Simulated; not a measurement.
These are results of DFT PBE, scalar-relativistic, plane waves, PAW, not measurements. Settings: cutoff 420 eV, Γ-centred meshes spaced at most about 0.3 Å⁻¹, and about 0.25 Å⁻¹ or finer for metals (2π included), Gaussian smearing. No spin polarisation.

Temperature and zero-point effects are left out.

Two forms of Sn2Sb3Te2 were relaxed alike.

A.

```
CELL_PARAMETERS angstrom
2.16825 1.25184 13.39290
-2.16825 1.25184 13.39290
0.00000 -2.50368 13.39290
ATOMIC_POSITIONS crystal
Sn 0.71160 0.71160 0.71160
Sn 0.28840 0.28840 0.28840
Sb 0.00000 0.00000 0.00000
Sb 0.14693 0.14693 0.14693
Sb 0.85307 0.85307 0.85307
Te 0.42251 0.42251 0.42251
Te 0.57749 0.57749 0.57749
```

B.

```
CELL_PARAMETERS angstrom
2.19439 1.26693 13.05263
-2.19439 1.26693 13.05263
0.00000 -2.53386 13.05263
ATOMIC_POSITIONS crystal
Sn 0.43331 0.43331 0.43331
Sn 0.56669 0.56669 0.56669
Sb 0.00000 0.00000 0.00000
Sb 0.14089 0.14089 0.14089
Sb 0.85911 0.85911 0.85911
Te 0.71382 0.71382 0.71382
Te 0.28618 0.28618 0.28618
```

Question: Which arrangement of the elements on these sites is preferred, and by what margin?

Answer: A is lower, by 39 meV/atom. The two share one framework of sites and differ in which element sits where. A has space group R-3m (No. 166), 31.2 Å³/atom and no gap on its mesh; B has space group R-3m (No. 166), 31.1 Å³/atom and no gap. Counting Sb or Te atoms around Sn (for each partner element, those within 1.25 times its shortest distance or 1.15 times the sum of covalent radii, where it is the nearest in units of that sum or under 1.3), A and B both have Sn 6. A holds Sb–Sb nets (shortest 2.96 Å); in B the shortest Sb–Sb distance is 3.24 Å, near bonding range too. In A, Sn has 3 Te at 3.07 Å and 3 Sb at 3.09 Å; Sb on a site of symmetry -3m is surrounded by 6 Sn at 3.09 Å; Te has 3 Sn at 3.07 Å and 3 Sb at 3.41 Å; 1 more site not described. In B, Sn has 3 Sb at 3.00 Å and 3 Te at 3.27 Å; Sb on a site of symmetry -3m has 6 Te at 3.14 Å; Te is surrounded by 3 Sb at 3.14 Å and 3 Sn at 3.27 Å; 1 more site not described. Both come from invented guesses.

Spin–orbit coupling, which can matter for Sb and Te, is left out. In R-3m at 31.2 Å³/atom, R-3m at 31.1 Å³/atom an odd number of electrons in the primitive cell allows no gap without spin; a larger cell or a magnetic state could open one. Cells relaxed within their symmetry can be saddle points.
